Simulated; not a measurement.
Method: DFT PBE, scalar-relativistic, plane waves, PAW. All cells share a 420 eV cutoff and Γ-centred k meshes spaced at most about 0.3 Å⁻¹ (about 0.25 or finer for metals, 2π included). Spin is collinear.

Temperature and zero-point effects are left out.

Two forms of V₃Te₈Mo were relaxed alike.

A. (opposed moments near 0.9 μB on the magnetic atoms, averaged by element; signs in the order of the file + − − 0 0 0 0 0 0 0 0 0)

```yaml
crystal:
  lattice:
    - [3.58420, 0.00000, 0.00000]
    - [-1.79210, 3.10401, 0.00000]
    - [0.00000, 0.00000, 29.95844]
  atoms:
    - { symbol: V, position: [0.00000, 0.00000, 0.74821] }
    - { symbol: V, position: [0.00000, 0.00000, 0.25167] }
    - { symbol: V, position: [0.00000, 0.00000, 0.50012] }
    - { symbol: Te, position: [0.66667, 0.33333, 0.19362] }
    - { symbol: Te, position: [0.66667, 0.33333, 0.44204] }
    - { symbol: Te, position: [0.66667, 0.33333, 0.69023] }
    - { symbol: Te, position: [0.66667, 0.33333, 0.93914] }
    - { symbol: Te, position: [0.33333, 0.66667, 0.06086] }
    - { symbol: Te, position: [0.33333, 0.66667, 0.30970] }
    - { symbol: Te, position: [0.33333, 0.66667, 0.55813] }
    - { symbol: Te, position: [0.33333, 0.66667, 0.80628] }
    - { symbol: Mo, position: [0.00000, 0.00000, 0.00000] }
```

B. (parallel moments up to 0.9 μB)

```yaml
crystal:
  lattice:
    - [7.15625, 0.00000, 0.00000]
    - [-3.57813, 6.19750, 0.00000]
    - [0.00000, 0.00000, 8.46966]
  atoms:
    - { symbol: V, position: [0.49951, 0.99902, 0.00000] }
    - { symbol: V, position: [0.49951, 0.50049, 0.00000] }
    - { symbol: V, position: [0.00098, 0.50049, 0.00000] }
    - { symbol: Te, position: [0.66667, 0.33333, 0.79282] }
    - { symbol: Te, position: [0.66366, 0.83183, 0.79017] }
    - { symbol: Te, position: [0.16817, 0.33633, 0.79017] }
    - { symbol: Te, position: [0.16817, 0.83183, 0.79017] }
    - { symbol: Te, position: [0.66667, 0.33333, 0.20718] }
    - { symbol: Te, position: [0.66366, 0.83183, 0.20983] }
    - { symbol: Te, position: [0.16817, 0.33633, 0.20983] }
    - { symbol: Te, position: [0.16817, 0.83183, 0.20983] }
    - { symbol: Mo, position: [0.00000, 0.00000, 0.00000] }
```

Question: Which is lower in energy, and by how much?

Answer: B is lower, by 18 meV/atom. A has space group P-3m1 (No. 164), 27.8 Å³/atom and no gap on its mesh; B has space group P-6m2 (No. 187), 31.3 Å³/atom and no gap. Their magnetic states differ too, which can make part of the margin. In A, around V on a site of symmetry 3m lie 6 Te at 2.70 Å; Te on its first site has 3 V at 2.70 Å; around Mo lie 6 Te at 2.76 Å; 4 more sites not described. In B, V has 6 Te at 2.72 Å; around Te on a site of symmetry 3m lie 3 V at 2.72 Å; around Mo lie 6 Te at 2.74 Å; 1 more site not described. Both come from invented guesses. Shaken at random and relaxed again, A came back. The lowest form computed isn't among them: it has V and Mo ordered on 2H molybdenite sites, space group P3m1 (No. 156), 27.9 Å³/atom and lies 28 meV/atom below the best shown.

For metals, differences of a few meV/atom aren't resolved. Weakly bound directions are ill-defined at this level, which has no dispersion term (P-3m1, P-6m2), and this can change margins and order among such cells. Spin–orbit coupling, which can matter for Te, is left out. Another magnetic order may lie lower. Cells without such a test can be saddle points. Some candidate types were left out of the draw beforehand, so a known form may be missing.
